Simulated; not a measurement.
Input and output of a single-point calculation on a MoSe2 bilayer, stacking AA' (a PAW code, Hartree-Fock). The geometry is the r2SCAN+rVV10 minimum.

```yaml
crystal:
  lattice:
    - [3.3043263688, 0.0, 0.0]
    - [-1.6521631844, 2.8616305778, 0.0]
    - [0.0, 0.0, 44.2954452752]
  atoms:
    - { symbol: Mo, position: [0.3333333333, 0.6666666667, 0.2420160535] }
    - { symbol: Se, position: [0.6666666667, 0.3333333333, 0.2794492948] }
    - { symbol: Se, position: [0.6666666667, 0.3333333333, 0.204620459] }
    - { symbol: Mo, position: [0.6666666667, 0.3333333333, 0.3901031142] }
    - { symbol: Se, position: [0.3333333333, 0.6666666667, 0.4274987087] }
    - { symbol: Se, position: [0.3333333333, 0.6666666667, 0.3526698729] }
  periodic: [true, true, false]
kpoints:
  mp_grid: { grid: [6, 6, 1] }
  band_path:
    path:
      - [0.0, 0.0, 0.0]
      - [0.5, 0.0, 0.0]
      - [0.3333333333, 0.3333333333, 0.0]
      - [0.182292, 0.182292, 0.0]
    npoints: 1
hamiltonian:
  xc: hf
scf:
  occupations: { method: fixed }
  n_extra_bands: 5
output:
  forces: true
  stress: true
  eigenvalues: true
  write_density: true
  write_potential: true
  elf: true
  volumetric_format: npy
```

In the abridged output below, numbers in square brackets stand for lines, or ends of lines, that were taken out.
```
Functional definition: HF
Crystal: 6 atoms, lattice volume = 418.847 Å³
Basis set: ecut = 420 eV, 8333 PW (Γ)
Bands: 51, of which v1, the nominal top of the filled ones, is band 46 counted from 1 (45 counted from 0)
Symmetry: 12 space group operations
Space group: P-3m1 (ITA 164)
k-points: 7 of 36
hybrid outer 1: dexx = +2.492e0 eV, tail = 6.11e-2 eV
hybrid outer 2: dexx = +1.610e-3 eV, tail = 3.47e-4 eV, Δε = 2.84e-2 eV, ΔF = 8.19e-2 eV/Å
hybrid outer 3: dexx = +9.131e-5 eV, tail = 6.50e-6 eV, Δε = 8.53e-3 eV, ΔF = 6.94e-3 eV/Å
hybrid outer 4: dexx = +1.287e-5 eV, tail = 7.86e-7 eV, Δε = 3.84e-3 eV, ΔF = 1.54e-3 eV/Å
hybrid outer 5: dexx = +2.706e-8 eV, tail = 1.37e-8 eV, Δε = 1.36e-4 eV, ΔF = 6.27e-4 eV/Å
hybrid SCF converged: 5 outer / 37 inner (+7 warm-up)
Free energy (F): -31527.121770 eV
[1]
--- Per-component energies (eV) ---
  E_band       = -4323.683275
  E_kinetic    = 1336.126441
  E_local      = -573865.850813
  E_nonlocal   = -2141.659470
  E_hartree    = 285800.814549
  E_xc         = 0.000000
  E_vxc        = 0.000000
  E_exx        = -1582.581287
  E_paw        = -12958.089597
  E_vpaw       = 1911.236922
  E_ewald      = 271902.548976
  E_core_change = -18.428214
--- Forces (eV/Å), atoms counted from 1 ---
[2]
--- 2D stress c σ (N/m, compression-positive) ---
        3.464403       0.000000       0.000000
        0.000000       3.464403       0.000000
        0.000000       0.000000       0.000000
  P = ½ c Tr σ = 3.4644 N/m
--- Band table (eV; the first three rows and the last of 7) ---
[3]
```

The rows of the band table are 0: (0, 0, 0) = Γ, 1: (0, 1/6, 0), 2: (0, 1/3, 0), 6: (1/3, 1/3, 0) = K.

Q: Give the withheld lines. They hold the Fermi energy and the band table, the forces.

A:
```
[1]
Fermi energy:    -7.027097 eV
[2]
  atom   1  Mo      0.00000      0.00000    -0.02375
  atom   2  Se      0.00000      0.00000    -0.81985
  atom   3  Se      0.00000      0.00000      0.47657
  atom   4  Mo      0.00000      0.00000      0.02375
  atom   5  Se      0.00000      0.00000    -0.47657
  atom   6  Se      0.00000      0.00000      0.81985
[3]
  k-point 0: bands = […, -9.2205, -9.2205, -9.1858, -9.1858, -8.5586, -7.7034, 0.3177, 0.3182, 1.2521, 1.2547, …]
  k-point 1: bands = […, -10.0552, -10.0092, -9.6100, -9.2521, -8.7138, -8.2957, 0.0325, 0.2629, 0.6814, 0.7305, …]
  k-point 2: bands = […, -10.5972, -10.2234, -9.4986, -9.4167, -9.3105, -9.2095, -0.4054, -0.0072, 0.0071, 0.1029, …]
  k-point 6: bands = […, -12.1011, -12.1011, -11.0630, -11.0630, -7.1380, -7.0271, -1.7114, -1.7114, 0.7213, 1.4371, …]
```
Only the leading digits can be foreseen; the rest is this run's record.

With Hartree-Fock the gap is 5.32 eV and direct, at K. The gap is the least over the mesh and the extra points. The mean in-plane stress at these positions is +3.5 N/m, compression counted positive. (The program warns that its thresholds are loose for a hybrid's stress.) The largest force is 0.82 eV/Å.

Run as `dft run input.yaml --threads 4 --pin off --max-ram 5529MiB --backend cpu --events-out ev --progress --plain --runs-dir out`. Wall time 2.8 min on 4 threads of Intel(R) Xeon(R) 6975P-C (Granite Rapids) (shared host); peak host memory 5 GiB.

These are computed values for a spin-unpolarised cell that may be hypothetical; none is a measurement.

The runs are scalar-relativistic, without spin-orbit coupling.

The meshes of the hybrids are coarse, so their gaps aren't converged to the digits shown.
